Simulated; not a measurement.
**Structure optimisation: beryllium, omega (AlB2-type)**

Method: DFT, r2SCAN, plane waves (500 eV) with PAW, scalar-relativistic. (PAW data from PBE, frozen cores regenerated.)

k-point mesh 10×10×14, Fermi-Dirac smearing 0.1 eV, no spin polarisation. Cell and atoms relax.

Starting structure:

```
Be
1.0
     3.57902    0.00000    0.00000
    -1.78951    3.09953    0.00000
     0.00000    0.00000    2.19394
Be
3
Direct
  0.00000 0.00000 0.00000
  0.33333 0.66667 0.50000
  0.66667 0.33333 0.50000
```

Task: The pressure at the start is -0.7 GPa. By how much does the volume change?

Result: From 8.11 to 8.07 Å³ per atom, -0.5 %. The final cell has a = 3.571 Å, c = 2.193 Å (c/a = 0.614).

Task: How much energy does the relaxation gain?

Result: 0.1 meV per atom.

Run time: the r2SCAN relaxation behind this (3 atoms in its input) needed 20 s on one thread of Intel Xeon Platinum 8259CL (Skylake/Cascade Lake). The host was shared with other jobs. The program was a development build.
